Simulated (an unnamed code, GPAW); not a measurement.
# ZnSe with PBE in single-zeta orbitals from a Python script

These are simulated results from GPAW 26.7.0, not measurements. The cell was built from a prototype and was relaxed with r2SCAN in plane waves (unnamed code). It may be hypothetical. It is a single sheet, repeated along a and b, with vacuum along c. All runs are without spin polarisation.

In-plane lattice: a = 4.054 Å, b = 4.054 Å, γ = 120.0°; thickness between the outer nuclei 0.00 Å. Around Zn lie 3 Se at 2.34 Å; around Se lie 3 Zn at 2.34 Å.

The basis is minimal: single zeta, one radial function for each shell that the log's basis lists. It describes the filled bands fairly and the empty ones poorly.

run.py reads:

```python
import json
from ase import Atoms
from gpaw import GPAW, PW, FermiDirac

atoms = Atoms(['Zn', 'Se'],
              cell=[[4.05427727, 0.0, 0.0], [-2.02713863, 3.51110711, 0.0], [0.0, 0.0, 24.6]],
              scaled_positions=[[0.333333333, 0.666666667, 0.333277495], [0.666666667, 0.333333333, 0.333389172]],
              pbc=True)
calc = GPAW(mode='lcao', basis='sz(dzp)', h=0.2, xc='PBE', kpts={'size': (6, 6, 1), 'gamma': True},
            occupations=FermiDirac(0.02), maxiter=100, legacy_gpaw=True, txt='gpaw.txt')
atoms.calc = calc
res = {'energy': atoms.get_potential_energy(force_consistent=True)}
res['electrons'] = calc.get_number_of_electrons()
res['k'] = calc.get_ibz_k_points().tolist()
res['levels'] = [calc.get_eigenvalues(kpt=i).tolist() for i in range(len(res['k']))]
points = [[0.0, 0.0, 0.0], [0.5, 0.0, 0.0], [0.333333, 0.333333, 0.0]]
bands = calc.fixed_density(kpts=points, symmetry='off', txt='bands.txt')
res['points'] = [bands.get_eigenvalues(kpt=i).tolist() for i in range(len(points))]
json.dump(res, open('results.json', 'w'))
print('free energy (eV):', round(res['energy'], 5))
```

Command: `python run.py`.

The log gpaw.txt, trimmed of paths, versions and times, then the last line on the terminal. An iter line gives the energy in eV and the logarithms of the changes of orbitals (plane waves alone) and density (c: converged):

```
___ ___ ___ _ _ _
 |   |   |_  | | | |

 | | | | | . | | | |

 |__ |  _|___|_____|  26.7.0
 |___|_|

Input parameters:
  basis: sz(dzp)
  h: 0.2
  kpts: {gamma: True,
         size: (6, 6, 1)}
  maxiter: 100
  mode: lcao
  occupations: {fixmagmom: False,
                name: fermi-dirac,
                width: 0.02}
  xc: PBE

System changes: positions, numbers, cell, pbc, initial_charges, initial_magmoms

Initialize ...

species:
  Zn:
    name:    Zinc
    Z:       30.0
    valence: 12
    core:    18
    charge:  0.0  # [|e|]
    compensation charges:
      type: gauss
      rc: 0.37  # [Å]
      lmax: 2
    cutoffs:
      filter: 2.14  # [Å]
      core: 2.28  # [Å]
    projectors
    | kind |    occ | energy [eV] | rcut [Å] |

    |------|--------|-------------|----------|

    |   4s |  2.000 |      -5.977 |    1.286 |

    |   4p |  0.000 |      -1.117 |    1.270 |

    |   3d | 10.000 |     -10.142 |    1.180 |

    |    s |        |      21.234 |    1.286 |

    |    p |        |      26.095 |    1.270 |

    |    d |        |      17.070 |    1.180 |

    LCAO basis set for Zn:
      Name: sz(dzp)
      Number of radial functions: 3
      Number of spherical harmonics: 9
        l=0, rc=8.1562 Bohr: 4s-sz confined orbital
        l=1, rc=12.4062 Bohr: 4p-sz confined orbital
        l=2, rc=4.3594 Bohr: 3d-sz confined orbital
      Number of RI-basis functions 0

  Se:
    name:    Selenium
    Z:       34.0
    valence: 6
    core:    28
    charge:  0.0  # [|e|]
    compensation charges:
      type: gauss
      rc: 0.27  # [Å]
      lmax: 2
    cutoffs:
      filter: 1.77  # [Å]
      core: 2.67  # [Å]
    projectors
    | kind |    occ | energy [eV] | rcut [Å] |

    |------|--------|-------------|----------|

    |   4s |  2.000 |     -17.277 |    0.847 |

    |   4p |  4.000 |      -6.512 |    1.005 |

    |    s |        |       9.935 |    0.847 |

    |    p |        |      20.699 |    1.005 |

    |    d |        |       0.000 |    0.847 |

    LCAO basis set for Se:
      Name: sz(dzp)
      Number of radial functions: 2
      Number of spherical harmonics: 4
        l=0, rc=5.7344 Bohr: 4s-sz confined orbital
        l=1, rc=7.2656 Bohr: 4p-sz confined orbital
      Number of RI-basis functions 0

Reference energy: -114964.858784  # eV

Spin-paired calculation

Convergence criteria:
 Maximum [total energy] change in last 3 cyles: 0.0005 eV / valence electron
 Maximum integral of absolute [dens]ity change: 0.0001 electrons / valence electron
 Maximum integral of absolute [eigenst]ate change: 4e-08 eV^2 / valence electron
 Maximum number of scf [iter]ations: 100
 (Square brackets indicate name in SCF output, whereas a 'c' in
 the SCF output indicates the quantity has converged.)

Symmetries present (total): 1

  ( 1  0  0)
  ( 0  1  0)
  ( 0  0  1)

36 k-points: 6 x 6 x 1 Monkhorst-Pack grid + [1/12,1/12,0.000000]
20 k-points in the irreducible part of the Brillouin zone
       k-points in crystal coordinates                weights
   0:     0.00000000    0.00000000    0.00000000          1/36
   1:     0.00000000    0.16666667    0.00000000          2/36
   2:     0.00000000    0.33333333    0.00000000          2/36
   3:     0.00000000    0.50000000    0.00000000          1/36
   4:     0.16666667   -0.33333333    0.00000000          2/36
   5:     0.16666667   -0.16666667    0.00000000          2/36
   6:     0.16666667    0.00000000    0.00000000          2/36
   7:     0.16666667    0.16666667    0.00000000          2/36
   8:     0.16666667    0.33333333    0.00000000          2/36
   9:     0.16666667    0.50000000    0.00000000          2/36
          ...
  19:     0.50000000    0.50000000    0.00000000          1/36

Wave functions: LCAO
  Diagonalizer: Serial LAPACK
  Atomic Correction: dense with blas
  Data-type: complex

Occupation numbers: Fermi-Dirac:
  width: 0.0200  # eV

Eigensolver
   LCAO using direct dense diagonalizer

Densities:
  Coarse grid: 16*16*124 grid
  Fine grid: 32*32*248 grid
  Total Charge: 0.000000

Density mixing:
  Method: separate
  Backend: msr1
  Linear mixing parameter: 0.05
  old densities: 10
  Width of damping distribution: 1.1
  Damping of long wavelength oscillations: 20

Hamiltonian:
  XC and Coulomb potentials evaluated on a 32*32*248 grid
  Using the PBE Exchange-Correlation functional
  Interpolation: tri-quintic (5. degree polynomial)
  Poisson solver: FastPoissonSolver using
    Stencil: 8*3+1=25 point O(h^6) finite-difference Laplacian
    FFT axes: [np.int64(0), np.int64(1), np.int64(2)]
    FST axes: []

XC parameters: PBE with 2 nearest neighbor stencil

Total number of cores used: 1

Number of atoms: 2
Number of atomic orbitals: 13
Number of bands in calculation: 13
Number of valence electrons: 18
Bands to converge: occupied
Positions:
   0 Zn     0.000000    2.340738    8.198626    ( 0.0000,  0.0000,  0.0000)
   1 Se     2.027139    1.170369    8.201374    ( 0.0000,  0.0000,  0.0000)

Unit cell:
           periodic     x           y           z      points  spacing
  1. axis:    yes    4.054277    0.000000    0.000000    16     0.2194
  2. axis:    yes   -2.027139    3.511107    0.000000    16     0.2194
  3. axis:    yes    0.000000    0.000000   24.600000   124     0.1984

  Lengths:   4.054277   4.054277  24.600000
  Angles:   90.000000  90.000000 120.000000

Effective grid spacing dv^(1/3) = 0.2226

iter:   1    -4.190452        c
iter:   2    -4.160448        c -1.20
iter:   3    -3.935418        c -1.23
iter:   4    -3.930683        c -2.05
iter:   5    -3.930377c       c -2.85
iter:   6    -3.930331c       c -3.42
iter:   7    -3.930331c       c -4.54c

Converged after 7 iterations.

Energy contributions relative to reference atoms: (reference = -114964.858784)

Kinetic:        +25.317041
Potential:      -21.264258
External:        +0.000000
XC:              -8.148103
Entropy (-ST):   -0.000000
Local:           +0.164989
SIC:             +0.000000
--------------------------
Free energy:     -3.930331
Extrapolated:    -3.930331

Showing only first 2 kpts
 Kpt  Band  Eigenvalues  Occupancy
  0     7     -5.28795    2.00000
  0     8     -5.28495    2.00000
  0     9     -3.25246    0.00000
  0    10      1.53088    0.00000

  1     7     -6.15816    2.00000
  1     8     -5.72466    2.00000
  1     9     -1.81397    0.00000
  1    10      1.27905    0.00000

Fermi level: -3.66649

Gap: 1.666 eV
Transition (v -> c):
  (s=0, k=14, n=8, [0.33, 0.33, 0.00]) -> (s=0, k=0, n=9, [0.00, 0.00, 0.00])
Direct/indirect transitions are different
Direct gap: 2.032 eV
Transition at: (s=0, k=0, n=8, [0.00, 0.00, 0.00])

free energy (eV): -3.93033
```

The gap in the log is over the mesh alone; results.json adds the listed points. PBE in single-zeta orbitals gives a gap of 1.67 eV. On the same cell, plane-wave PBE (unnamed code, 12×12×1 k points and the special points) gives a gap of 1.87 eV and r2SCAN a gap of 2.46 eV; on shared hosts these took about 14 and 39 core-seconds on the 2-atom cell. Semilocal gaps usually lie below measured ones.

The runs are scalar-relativistic, without spin-orbit coupling.
